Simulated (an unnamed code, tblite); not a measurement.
SiSnF₂: GFN1-xTB, run from Python

These are simulated results from tblite 0.8.0, not measurements. The cell was built from a prototype and was relaxed with r2SCAN in plane waves (unnamed code). It may be hypothetical. It is a single sheet, repeated along a and b, with vacuum along c. All runs are without spin polarisation.

In-plane lattice: a = 4.416 Å, b = 4.416 Å, γ = 120.0°; thickness between the outer nuclei 4.21 Å. Si has 1 F at 1.62 Å and 3 Sn at 2.63 Å; Sn has 1 F at 1.92 Å and 3 Si at 2.63 Å; F has 1 Si at 1.62 Å; F has 1 Sn at 1.92 Å.

tblite solves periodic systems at the zone centre alone, so the script builds a cluster of 3×3×1 conventional cells (36 atoms), which folds in a coarse mesh of k points.

run.py reads:

```python
import json
from ase import Atoms
from ase.build import make_supercell
from ase.units import Bohr, GPa, Hartree
from tblite.interface import Calculator

atoms = Atoms(['Si', 'Sn', 'F', 'F'],
              cell=[[4.415958, 0.0, -0.0], [-2.207979, 3.824332, 0.0], [-0.0, -0.0, 32.005067]],
              scaled_positions=[[0.333333, 0.666667, 0.322986], [0.666667, 0.333333, 0.302194], [0.333333, 0.666667, 0.373579], [0.666667, 0.333333, 0.242126]],
              pbc=True)
cluster = make_supercell(atoms, [[3, 0, 0], [0, 3, 0], [0, 0, 1]])
calc = Calculator('GFN1-xTB', cluster.numbers, cluster.positions / Bohr, lattice=cluster.cell[:] / Bohr, periodic=cluster.pbc)
calc.set('temperature', 0.02 / Hartree)
calc.set('max-iter', 150)
res = calc.singlepoint()
levels = res.get('orbital-energies') * Hartree
nv = round(res.get('orbital-occupations').sum() / 2)
cells = len(cluster) // len(atoms)
out = {'energy_per_cell': res.get('energy') * Hartree / cells, 'homo': levels[nv - 1], 'lumo': levels[nv],
       'stress': (-res.get('virial') * Hartree / cluster.get_volume() / GPa).tolist(), 'charges': res.get('charges')[:len(atoms)].tolist(), 'electrons': 2 * nv / cells}
json.dump(out, open('results.json', 'w'))
for key, value in out.items():
    print(key, value)
```

Command: `python run.py`.

What it printed:

```
------------------------------------------------------------
  cycle        total energy    energy error   density error
------------------------------------------------------------
      1     -131.5354867680  -1.3167144E+02   4.9343547E-01
      2     -132.7526274846  -1.2171407E+00   2.2919811E-01
      3     -132.7568180149  -4.1905303E-03   1.0662655E-01
      4     -132.7563538158   4.6419907E-04   2.5800718E-02
      5     -132.7699945843  -1.3640768E-02   1.0315874E-02
      6     -132.7706501356  -6.5555132E-04   5.5973366E-04
      7     -132.7706518444  -1.7088441E-06   5.3851512E-05
      8     -132.7706518544  -9.9271631E-09   5.2532147E-05
      9     -132.7706518845  -3.0196276E-08   2.8455879E-05
     10     -132.7706518950  -1.0429829E-08   9.0924401E-06
------------------------------------------------------------

energy_per_cell -401.43038460234874
homo -10.618138423280083
lumo -10.618120877313547
stress [[0.8734306856130291, 2.928752197876985e-06, -1.160604210250666e-06], [2.9287521979051482e-06, 0.873433918527588, 8.343053943160484e-07], [-1.1606042102385225e-06, 8.343053943128748e-07, -0.3869814480949778]]
charges [0.3831214839017849, 0.18076610700601856, -0.24496087994492388, -0.3189241431477201]
electrons 22.0
```

The cycle table is in hartree for the whole cluster, and the lines after it are in eV (the energy for one cell). The printed stress is in GPa and positive in compression, and the pressure is its mean diagonal, here averaged over the vacuum too.

GFN1-xTB gives no gap at the points read. On the same cell, plane-wave PBE (unnamed code, 6×6×1 k points and the special points) gives a gap of 0.41 eV and r2SCAN a gap of 0.62 eV; on shared hosts these took about 14 and 44 core-seconds on the 4-atom cell. Spin-orbit coupling, left out in all these runs, can cut or reorder the gap by tenths of an eV, up to about 1 eV with Pb or Bi.

xTB was fitted mostly to molecules, and a small cluster samples few k points, so gaps, pressures and kinks along a curve can be far from a solid's.

No spin-orbit coupling is included; it can move band edges with weight on the heavy atoms by tenths of an eV.
